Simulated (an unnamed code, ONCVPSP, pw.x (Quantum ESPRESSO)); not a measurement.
# Equation-of-state test of one ONCV potential (N (Z = 7))

- Element: N
- Generator: ONCVPSP 4.0.1.1 (patched build)
- Type: optimised norm-conserving Vanderbilt (ONCV)
- Functional: PBE
- Relativity: scalar-relativistic
- Frozen core: [He]
- Valence charge: 5
- Reference configuration: 2s2 2p3
- Partial waves: 2s: rc 1.15 bohr, ncon 4, nbas 7, qcut 7.2 1/bohr, 1 projector; 2p: rc 2.50 bohr, ncon 3, nbas 8, qcut 6.3 1/bohr, 1 projector
- Local potential: polynomial inside 0.80 bohr (lpopt 3, dvloc0 0 Ha)
- Core correction: Teter function, fcfact 2.25, rcfact 1.7

Atomic tests: cutoffs needed: 23 Ha and 65 Ha (the cutoffs (Ha) at which the residual kinetic energy of the hardest occupied pseudo-wave falls to 1 and 0.1 mHa per electron); ghost test: no bound ghost flagged; no localised positive-energy state flagged; largest excitation error: +3537 meV (all-electron minus pseudo) for 2s2 2p0, out of 4 test configurations.

Crystal test: bcc N in pw.x 7.5, no spin, 18³ k-points, Fermi–Dirac smearing 0.01 Ry, cutoffs 155/620 Ry. The reference is all-electron LAPW (unnamed code) with the same functional, mesh and smearing; V0 and B0 come from Birch–Murnaghan fits to the pressures at five volumes. Errors are pseudo minus all-electron; Δ is the rms difference of the E(V) curves that follow from these fits, minima aligned, over ±6 % about the mean V0. Mesh and smearing are coarse, so the numbers serve the comparison and aren't converged zero-temperature values; the lattice is a test structure that the element need not adopt. Spin polarisation is left out.

```
V (Å³/atom)  P all-electron (GPa)  P pseudo (GPa)
      6.885                 10.40           17.10
      7.066                  4.82           11.12
      7.247                 -0.09            5.82
      7.428                 -4.43            1.13
      7.609                 -8.24           -3.02
```

All-electron: a0 = 2.438 Å (V0 = 7.24 Å³/atom), B0 = 184.8 GPa.

Pseudopotential: mean pressure error (GPa): +5.94; a0 (Å): 2.464; a0 error (%): +1.06; B0 error (%): -4.6; Δ (meV/atom): 9.1. The largest radius (2.50 bohr) exceeds half the bond length (2.00 bohr), so the spheres overlap, which is one possible source of error among others. This is a poor potential for the solid.

At the middle volume, how do free energy and pressure move when the wave cutoff is lowered (ecutrho kept at four times it)?

| cutoff (Ry) | shift of F (meV/atom) | shift of P (GPa) |
| --- | --- | --- |
| 70 | +9.6 | +0.19 |
| 93 | +4.2 | +0.02 |
| 124 | +2.8 | +0.21 |

The run at the middle volume (195 k-points, 5 iterations) took about 27 s on one core of a shared host (Neoverse-N1, 64 threads, 124 GiB, load 59).
